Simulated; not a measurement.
All numbers below come from an electronic-structure code, DFT PBE, scalar-relativistic, plane waves, PAW. All cells share a 420 eV cutoff and Γ-centred k meshes spaced at most about 0.3 Å⁻¹ (about 0.25 or finer for metals, 2π included). No spin polarisation.

Temperature and zero-point effects are left out.

Compare these two cells of Lu₂Pd₂Pb, each relaxed at this level.

A.

Space group I4/mmm (No. 139). a = 3.687 Å, b = 3.687 Å, c = 16.062 Å, α = 90.00°, β = 90.00°, γ = 90.00°
| atom | site | symmetry | x | y | z |
| --- | --- | --- | --- | --- | --- |
| Lu | 4e | 4mm | 0.5000 | 0.5000 | 0.1240 |
| Pd | 4e | 4mm | 0.0000 | 0.0000 | 0.2002 |
| Pb | 2a | 4/mmm | 0.0000 | 0.0000 | 0.0000 |

B.

Space group P-3m1 (No. 164). a = 4.819 Å, b = 4.819 Å, c = 5.915 Å, α = 90.00°, β = 90.00°, γ = 120.00°
| atom | site | symmetry | x | y | z |
| --- | --- | --- | --- | --- | --- |
| Lu | 2d | 3m. | 0.3333 | 0.6667 | 0.3170 |
| Pd | 2d | 3m. | 0.3333 | 0.6667 | 0.7978 |
| Pb | 1a | -3m. | 0.0000 | 0.0000 | 0.0000 |

Question: Which form is favoured at zero pressure, and by what margin per atom?

Answer: A is lower, by 118 meV/atom. A has space group I4/mmm (No. 139), 21.8 Å³/atom and no gap on its mesh; B has space group P-3m1 (No. 164), 23.8 Å³/atom and no gap. Counting all near atoms (those within 1.25 times the shortest distance at each site; a plus sign parts nearer from farther groups), A has Lu 5+4, Pd 10, Pb 10+4 and B has Lu 11, Pd 8, Pb 6+6. The denser one is the lower, and pressure would at first widen the difference. In A, around Lu lie 5 Pd at 2.82–2.88 Å, 4 Pb at 3.28 Å, 4 Lu at 3.69 Å and 1 Lu at 3.98 Å; Pd has 5 Lu at 2.82–2.88 Å, 4 Pd at 3.06 Å, 1 Pb at 3.22 Å and 4 Pd at 3.69 Å; around Pb lie 2 Pd at 3.22 Å, 8 Lu at 3.28 Å and 4 Pb at 3.69 Å. In B, Lu has 4 Pd at 2.84–2.86 Å, 1 Pd at 3.07 Å, 3 Pb at 3.36 Å and 3 Lu at 3.53 Å; Pd has 4 Lu at 2.84–2.86 Å, 3 Pb at 3.03 Å, 1 Lu at 3.07 Å and 3 Pd at 3.67 Å; Pb is surrounded by 6 Pd at 3.03 Å and 6 Lu at 3.36 Å. Both come from invented guesses. The lowest form computed isn't among them: it has space group P4/mbm (No. 127), 21.9 Å³/atom, is reached from a Materials Project cell and lies 85 meV/atom below the best shown.

Spin–orbit coupling, which can matter for Pb, is left out. Cells relaxed within their symmetry can be saddle points. Some types were kept out of the candidates beforehand, so the set may lack a known form.
